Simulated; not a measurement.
An input:

```yaml
crystal:
  lattice:
    - [2.262309988, 1.3061452805, 3.8835079827]
    - [-2.262309988, 1.3061452805, 3.8835079827]
    - [0.0, -2.6122905611, 3.8835079827]
  atoms:
    - { symbol: Bi, position: [0.2366491837, 0.2366491837, 0.2366491837] }
    - { symbol: Bi, position: [0.7633508163, 0.7633508163, 0.7633508163] }
hamiltonian:
  xc: pbesol
  pseudopotentials:
    kind: paw
    paw:
      Bi: "pseudopotentials/Bi.paw"
basis:
  ecutwfc: 420
  fft_grid_basis: typed
kpoints:
  mp_grid: { grid: [14, 14, 14], shift: [0, 0, 0] }
magnetization:
  spin_polarized: false
scf:
  occupations: { method: fermi_dirac, width: 0.1 }
```

Output

```
Warning: the record states the generating functional pbe (its physics header spells it `PBE`), which answers neither for hamiltonian.xc's functional nor for the pbesol family's — results may be inconsistent (PPs are generated against a specific XC)
Engine: dft, x86_64-unknown-linux-gnu
Pseudopotentials: kind: paw
Pseudopotential: Bi, paw, valence charge 15, recommended cutoff 420 eV (normal) 
Functional definition: PBEsol
  exchange = pbesol_x
  correlation = pbesol_c
Crystal: 2 atoms, lattice volume = 68.852 Å³
Basis set: ecut = 420 eV, 1333 PW (Γ)
Bands: 19, of which v1, the nominal top of the filled ones, is band 15 counted from 1 (14 counted from 0)
Symmetry: 12 space group operations
Space group: R-3m (ITA 166), of the structure as read, at distance tolerance 4.1e-5 Å
k-points: 288 of 2744
Non-local potential: Bi, projectors of the file, l = 0: 2, l = 1: 2, l = 2: 2, l = 3: 2
PAW form: soft (Blöchl's): semilocal exchange-correlation on the pseudo side does not see the compensation charge
PAW frozen core: Bi, regenerated for the run's functional, and the local potential with it (the file was generated under x = pbe(κ = 0.804, μ = 0.2195149727645171), c = pbe(β = 0.06672455060314922))
PAW one-centre angular grid: Bi, 590 points (default); XC on 64 Gauss nodes
Initial density: superposition of atomic densities (neutral atoms: chi_scale 0, normalization atom), corrected by the library's trained network
Initial wavefunctions: pseudopotential atomic-orbital guess
Functional: x = pbesol(κ = 0.804, μ = 0.12345679012345678), c = pbesol(β = 0.046)
SCF iter   1: F=—  HF=-24484.007009 eV  |F-HF|=—  |Δ(HF+E_count)|=         —  Δρ=1.87e-3  dr2=2.70e-3  ethr=1.77e-3  ⟨swp⟩=5.9  Hψ=25846  notcnv=0
SCF iter   2: F=—  HF=-24484.005633 eV  |F-HF|=—  |Δ(HF+E_count)|=   1.38e-3  Δρ=1.13e-3  dr2=1.05e-3  ethr=8.99e-6  ⟨swp⟩=2.8  Hψ=12688  notcnv=0
SCF iter   3: F=—  HF=-24484.005422 eV  |F-HF|=—  |Δ(HF+E_count)|=   2.11e-4  Δρ=3.46e-4  dr2=7.42e-5  ethr=3.49e-6  ⟨swp⟩=2.0  Hψ=9796  notcnv=0
SCF iter   4: F=—  HF=-24484.005413 eV  |F-HF|=—  |Δ(HF+E_count)|=   8.98e-6  Δρ=1.35e-4  dr2=2.61e-5  ethr=2.47e-7  ⟨swp⟩=2.0  Hψ=9788  notcnv=0
SCF iter   5: F=—  HF=-24484.005412 eV  |F-HF|=—  |Δ(HF+E_count)|=   1.08e-6  Δρ=7.45e-5  dr2=6.40e-6  ethr=8.70e-8  ⟨swp⟩=1.0  Hψ=5472  notcnv=0
SCF iter   6: F=—  HF=-24484.005411 eV  |F-HF|=—  |Δ(HF+E_count)|=   5.00e-7  Δρ=2.54e-5  dr2=5.63e-7  ethr=2.13e-8  ⟨swp⟩=2.6  Hψ=8130  notcnv=0
SCF iter   7: F=-24484.005411 eV  HF=-24484.005411 eV  |F-HF|=1.62e-8  |Δ(HF+E_count)|=   1.22e-7  Δρ=5.09e-6  dr2=2.05e-8  ethr=3.33e-10  ⟨swp⟩=1.6  Hψ=16593  notcnv=0
SCF 1 converged in 7 iterations: F = -24484.005411 eV  dr2 = 2.05e-8
SCF converged after 7 iterations
Free energy (F): -24484.005411 eV
Harris-Foulkes:  -24484.005411 eV  (|F-HF|=1.62e-8)
Internal energy: -24483.992471 eV  (E = F + TS)
E sigma→0 (E₀):  -24483.998941 eV
Entropy (-TS):   -0.012940 eV (-6.470 meV/atom)
Fermi energy:    9.914954 eV
--- Per-component energies (eV) ---
  E_band       = -212.718788
  E_kinetic    = 605.691790
  E_local      = -3076.495716  (includes V_loc(G=0)·N_el)
  E_nonlocal   = 1123.000771
  E_hartree    = 998.887098
  E_xc         = -300.304952
  E_vxc        = -288.044379  (∫ρ·V_xc dr)
  E_paw        = -21019.215636  (= ΣΔE_a)
  E_vpaw       = -574.652404  (= ΣTr[D̂ρ^β])
  E_aug_tail   = -0.000933  (compensation charges beyond the density's cutoff)
  E_ewald      = -2815.734398
  E_core_change = 0.179504  (= ΣΔE_core)
  E_smearing   = -0.012940  (= −TS)
  E_closure    = -0.000000  (closes the sum)
  Σ components = -24484.005411   (vs F -24484.005411, Δ=0.00e0)
```

Time and hardware: a run of the calculation behind this (2 atoms in its input) needed 2.4 s of wall time on 4 threads (processor not recorded). The program was a development build.
